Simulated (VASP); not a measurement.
# InAs: convergence, Bader charges

InAs, F-43m (no. 216), 2 atoms in the cell. PBEsol, Bader analysis of the density; PAW potentials In_d, As (PBE set). VASP 6.6.1.

Wanted: Bader charges within 0.02 e; Bader volumes within 2 %.

Bader charges: positive where electrons are lost; found after the run by Yu and Trinkle's weights, with regions from AECCAR0 + AECCAR2 (from CHGCAR where LAECHG is off, as in the naive input) and electrons from CHGCAR.

POSCAR:
```
InAs
1.0
    0.0000000000      3.0180000000      3.0180000000
    3.0180000000      0.0000000000      3.0180000000
    3.0180000000      3.0180000000      0.0000000000
In As
1 1
Direct
    0.0000000000      0.0000000000      0.0000000000
    0.7500000000      0.7500000000      0.7500000000
```

The series start from Fine FFT grid: 70 × 70 × 70; Cutoff ENCUT (eV): 500; k mesh: 6 × 6 × 6; PREC: Accurate. Each series keeps the choices made before it, and each single choice may use up half of a tolerance.

## Fine FFT grid

| Fine FFT grid | Bader charges, largest deviation (e) | Bader volumes, largest deviation against the largest value | SCF iterations | Time (s) |
|---|---|---|---|---|
| 36 × 36 × 36 | 0.022 | 0.67 % | 12 | 3.3 |
| 48 × 48 × 48 | 0.013 | 0.42 % | 12 | 3.7 |
| 70 × 70 × 70 | 0.007 | 0.21 % | 12 | 5.4 |
| 96 × 96 × 96 | 0.003 | 0.093 % | 12 | 9.6 |
| 140 × 140 × 140 (reference) | 0.000 | 0 % | 12 | 26 |

Chosen: 70 × 70 × 70, the loosest value from which every tighter one stays within half of the tolerance.

## Cutoff ENCUT (eV)

| Cutoff ENCUT (eV) | Bader charges, largest deviation (e) | Bader volumes, largest deviation against the largest value | SCF iterations | Time (s) |
|---|---|---|---|---|
| 300 | 0.007 | 0.0097 % | 12 | 3.7 |
| 400 | 0.000 | 0.065 % | 12 | 4.4 |
| 500 | 0.000 | 0.0064 % | 12 | 5.4 |
| 700 (reference) | 0.000 | 0 % | 12 | 7.0 |

Chosen: 300.

## k mesh

| k mesh | Bader charges, largest deviation (e) | Bader volumes, largest deviation against the largest value | SCF iterations | Time (s) |
|---|---|---|---|---|
| 3 × 3 × 3 | 0.043 | 0.73 % | 12 | 3.2 |
| 5 × 5 × 5 | 0.009 | 0.17 % | 12 | 3.4 |
| 6 × 6 × 6 | 0.004 | 0.077 % | 12 | 3.7 |
| 8 × 8 × 8 | 0.001 | 0.016 % | 12 | 4.2 |
| 11 × 11 × 11 (reference) | 0.000 | 0 % | 12 | 5.4 |

Chosen: 5 × 5 × 5.

## PREC

| PREC | Bader charges, largest deviation (e) | Bader volumes, largest deviation against the largest value | SCF iterations | Time (s) |
|---|---|---|---|---|
| Accurate | 0.000 | 0 % | 12 | 3.4 |
| Normal | 0.000 | 0.0032 % | 12 | 3.2 |

Chosen: Accurate; no other choice that stays within half of the tolerance saves 30 % of the time.

## All choices together

| Input | Bader charges, largest deviation (e) | Bader volumes, largest deviation against the largest value | Time (s) |
|---|---|---|---|
| pseudo valence density as the reference, default grid (naive) | 0.000 | 0.15 % | 2.7 |
| chosen settings | 0.005 | 0.032 % | 3.4 |
| reference settings throughout | 0.000 | 0 % | 33 |

The tolerance is met.

Values of the reference run: Bader charges: 0.694, -0.694 e; Bader volumes: 23.94, 31.04 Å³.

## The input

INCAR:
```
SYSTEM = InAs
  PREC = Accurate
  ENCUT = 300
  EDIFF = 1E-6
  ISMEAR = 0
  SIGMA = 0.02
  LASPH = .TRUE.
  LREAL = .FALSE.
  ALGO = Normal
  NELM = 120
  LWAVE = .FALSE.
  LCHARG = .TRUE.
  NBANDS = 16
  KPAR = 2
  GGA = PS
  LAECHG = .TRUE.
  LORBIT = 11
  NGXF = 70
  NGYF = 70
  NGZF = 70
```

KPOINTS:
```
Automatic mesh
0
Gamma
  5 5 5
  0 0 0
```

Commands:
```
cat potpaw_PBE.64/In_d/POTCAR potpaw_PBE.64/As/POTCAR > POTCAR
mpirun -np 2 vasp_std > vasp.out
# then, outside VASP: Bader regions from AECCAR0 + AECCAR2, electrons from CHGCAR
```

The naive input happens to agree within the tolerance here, in 2.7 s.

Limits: the charges usually drift with the spacing of the fine grid, so the finest grid run can still be off by some thousandths to hundredths of an electron.

The chosen input took VASP 6.6.1 3.4 s on 2 cores (Intel Xeon 6975P-C (Granite Rapids)), a shared host.

## An input that fails: density file switched off

It ends without the result that was asked for.

Changes against the starting input:
```
- LCHARG = True
+ LCHARG = False
```
